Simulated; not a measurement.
Set up this calculation, as the native input.

* Task: single point
* Functional: r2SCAN0
* Potentials or basis: built-in PAW
* Cutoff: 500 eV (not typed: the program's choice for these potentials)
* k mesh: 6 × 6 × 6
* Occupations: fermi-dirac, width 0.05 eV
* Spin: collinear spin, ferromagnetic start
* Starting moments: [3.0, 0.0] μB

Crystal: CrB.

```
Cr B
1.0
     0.00000    2.07968    2.07968
     2.07968    0.00000    2.07968
     2.07968    2.07968    0.00000
Cr B
1 1
Cartesian
  2.0797 2.0797 2.0797
  0.0000 0.0000 0.0000
```

The cell was built by a generator and needn't be a form met in nature.

One way to write it, as run:

input

```
crystal:
  lattice:
    - [0.0, 2.07968, 2.07968]
    - [2.07968, 0.0, 2.07968]
    - [2.07968, 2.07968, 0.0]
  atoms:
    - { symbol: Cr, position: [0.5, 0.5, 0.5], spin: 3.0 }
    - { symbol: B, position: [0.0, 0.0, 0.0] }
hamiltonian:
  xc: r2scan0
  pseudopotentials: { kind: paw }
magnetization:
  spin_polarized: true
kpoints:
  mp_grid: { grid: [6, 6, 6] }
scf:
  occupations: { method: fermi_dirac, width: 0.05 }
output:
  forces: true
  stress: true
  eigenvalues: true
```

Results of the run:

```json
{
  "Pressure": "0.0 GPa",
  "Band gap on the k mesh": "none (metal or under the smearing width)",
  "Net moment": "1.22 μB per cell",
  "Absolute moment": "1.89 μB per cell",
  "Site moments": "Cr +1.40; B -0.26 μB"
}
```

Caveat: the k mesh is coarse (spacing up to 0.44 Å⁻¹), so the values aren't converged, least of all with exact exchange; the magnetic or orbital state may not be the lowest; a cell with one magnetic atom can't hold antiferromagnetic order, which such compounds often take; the PAW data sets come from PBE, with cores solved anew for the run's functional, which leaves a small shift of forces and pressure; the thresholds are loose for stress.

It took 25 s on 1 × NVIDIA H100 80GB HBM3 with 2 threads of AMD EPYC 7R13 Processor (Zen 3), with other jobs on the host, peak memory 1.7 GiB.
